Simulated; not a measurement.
These are results of DFT PBE, scalar-relativistic, plane waves, PAW, and for the lanthanide a 4f-in-core norm-conserving potential, not measurements. Settings: cutoff 690 eV, Γ-centred meshes spaced at most about 0.3 Å⁻¹, and about 0.25 Å⁻¹ or finer for metals (2π included), Gaussian smearing. No spin polarisation.

All energies are static (0 K, no zero-point motion).

Question: Which of these relaxed structures of HoAlTe₃ is the lowest in energy?
A.

```cif
data_structure
_symmetry_space_group_name_H-M 'R-3m:H'
_symmetry_Int_Tables_number 166
_cell_length_a 7.1827
_cell_length_b 7.1827
_cell_length_c 12.7430
_cell_angle_alpha 90.000
_cell_angle_beta 90.000
_cell_angle_gamma 120.000
_cell_volume 569.35
loop_
_atom_site_label
_atom_site_type_symbol
_atom_site_symmetry_multiplicity
_atom_site_Wyckoff_symbol
_atom_site_fract_x
_atom_site_fract_y
_atom_site_fract_z
_atom_site_occupancy
Ho1 Ho 3 a 0.00000 0.00000 0.00000 1
Al1 Al 3 b 0.33333 0.66667 0.16667 1
Te1 Te 9 d 0.16667 0.33333 0.83333 1
```

B.

```cif
data_structure
_symmetry_space_group_name_H-M 'Amm2'
_symmetry_Int_Tables_number 38
_cell_length_a 5.7372
_cell_length_b 6.4262
_cell_length_c 10.5886
_cell_angle_alpha 90.000
_cell_angle_beta 90.000
_cell_angle_gamma 90.000
_cell_volume 390.38
loop_
_atom_site_label
_atom_site_type_symbol
_atom_site_symmetry_multiplicity
_atom_site_Wyckoff_symbol
_atom_site_fract_x
_atom_site_fract_y
_atom_site_fract_z
_atom_site_occupancy
Ho1 Ho 2 a 0.00000 0.50000 0.94124 1
Al1 Al 2 b 0.50000 0.50000 0.71411 1
Te1 Te 4 d 0.00000 0.24598 0.19261 1
Te2 Te 2 b 0.50000 0.50000 0.97115 1
```

C.

```cif
data_structure
_symmetry_space_group_name_H-M 'Pm-3m'
_symmetry_Int_Tables_number 221
_cell_length_a 5.3151
_cell_length_b 5.3151
_cell_length_c 5.3151
_cell_angle_alpha 90.000
_cell_angle_beta 90.000
_cell_angle_gamma 90.000
_cell_volume 150.16
loop_
_atom_site_label
_atom_site_type_symbol
_atom_site_symmetry_multiplicity
_atom_site_Wyckoff_symbol
_atom_site_fract_x
_atom_site_fract_y
_atom_site_fract_z
_atom_site_occupancy
Ho1 Ho 1 a 0.00000 0.00000 0.00000 1
Al1 Al 1 b 0.50000 0.50000 0.50000 1
Te1 Te 3 c 0.50000 0.50000 0.00000 1
```

D.

```cif
data_structure
_symmetry_space_group_name_H-M 'P6/mmm'
_symmetry_Int_Tables_number 191
_cell_length_a 6.3089
_cell_length_b 6.3089
_cell_length_c 5.4740
_cell_angle_alpha 90.000
_cell_angle_beta 90.000
_cell_angle_gamma 120.000
_cell_volume 188.69
loop_
_atom_site_label
_atom_site_type_symbol
_atom_site_symmetry_multiplicity
_atom_site_Wyckoff_symbol
_atom_site_fract_x
_atom_site_fract_y
_atom_site_fract_z
_atom_site_occupancy
Ho1 Ho 1 a 0.00000 0.00000 0.00000 1
Al1 Al 1 b 0.00000 0.00000 0.50000 1
Te1 Te 3 g 0.50000 0.00000 0.50000 1
```

Answer: B. The next of these, C, lies 197 meV/atom higher. Forms: B Amm2; C cubic perovskite type, Pm-3m; A R-3m; D P6/mmm. Counting Te atoms around Al and Ho (those within 1.25 times the shortest such distance or 1.15 times the sum of covalent radii, 1.27 where that leaves under three; a plus sign parts nearer from farther groups; the shortest distance is added where it exceeds 1.18 times the sum of covalent radii): B has Ho 6, Al 1+4; C has Ho 12, Al 6; A has Ho 6, Al 6 from 3.6 Å; D has Ho 12 from 4.2 Å, Al 6 from 3.2 Å. All come from invented guesses.

These runs have no spin–orbit coupling, which can matter for Te. Cells relaxed within their symmetry can be saddle points. Some structure types and database cells were kept out of the candidates from the start, so a known form may be missing.

The lanthanide is trivalent by construction, without f bands, f moments or other valences.
